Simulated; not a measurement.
A simulated pattern of a form of Ta2Be. Kinematic powder pattern with Cu Kα radiation (1.5418 Å), neutral-atom form factors and the Lorentz–polarisation factor, no thermal motion; peaks from 8° to 90° over 1 % of the strongest.

```tsv
2θ (°)	d (Å)	I (%)
20.83	4.265	14
29.62	3.015	14
36.56	2.458	23
38.05	2.365	100
42.39	2.132	1.3
42.45	2.130	5.7
47.68	1.907	14
47.74	1.905	9.1
61.50	1.508	4.0
61.55	1.507	11
65.68	1.421	8.3
66.72	1.402	15
66.80	1.400	20
69.73	1.349	1.2
73.72	1.285	5.2
77.58	1.231	11
77.70	1.229	2.8
81.39	1.182	1.3
85.28	1.138	1.5
89.82	1.092	12
89.90	1.091	7.0
```

The cell is a computed one, relaxed with DFT PBE, scalar-relativistic, plane waves, PAW, from a structure search; it needn't be the ground state.

Task: Which cell and structure give it?

Result: Space group I4/mcm (No. 140), tetragonal, a = 6.031 Å, c = 4.916 Å. Ta has 4 Be at 2.58 Å, 3 Ta at 2.74–2.89 Å and 8 Ta at 3.13–3.20 Å; Be is surrounded by 2 Be at 2.46 Å and 8 Ta at 2.58 Å.

```cif
data_structure
_symmetry_space_group_name_H-M 'I4/mcm'
_symmetry_Int_Tables_number 140
_cell_length_a 6.0311
_cell_length_b 6.0311
_cell_length_c 4.9159
_cell_angle_alpha 90.000
_cell_angle_beta 90.000
_cell_angle_gamma 90.000
_cell_volume 178.81
loop_
_atom_site_label
_atom_site_type_symbol
_atom_site_symmetry_multiplicity
_atom_site_Wyckoff_symbol
_atom_site_fract_x
_atom_site_fract_y
_atom_site_fract_z
_atom_site_occupancy
Ta1 Ta 8 h 0.83940 0.66060 0.50000 1
Be1 Be 4 a 0.00000 0.00000 0.75000 1
```

This is the computed cell; others can give like lines, and the light atoms scatter too little for the pattern to fix their sites.

Cost: one of the runs behind this, the PBE cell relaxation (6 atoms in its input), took 1.8 min of wall time on one thread of AMD EPYC 7571, with a peak memory of 0.52 GiB. Launch command: `dft run input.yaml --threads 1 --pin off --max-ram 2560MiB --backend cpu --events-out ev --progress --plain --runs-dir out`. The host was shared with other jobs. The program was a development build.
